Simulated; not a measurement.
An element in the diamond structure gives these cold pressures by all-electron LAPW under PBE (scalar-relativistic, no spin polarisation).

| V (Å³/atom) | P (GPa) |
| --- | --- |
| 44.03 | 0.00 |
| 39.62 | 3.41 |
| 35.22 | 9.58 |
| 30.82 | 21.2 |
| 26.42 | 44.4 |
| 22.01 | 94.5 |
| 17.61 | 217.6 |

(1) Which element is it?

## Answers

(1) Pb. Its zero-pressure volume in this structure is near 44.0 Å³/atom; the volume and the steepness of P(V) together point to it, though neighbours can come close. Other candidates weren't computed, and some may come near.

Run times: 7 timed runs behind this (inputs of 2 atoms) took 38 to 93 s of wall time each (median 58 s), on one thread of Arm Neoverse V1. The hosts were shared with other jobs. The program was a development build.
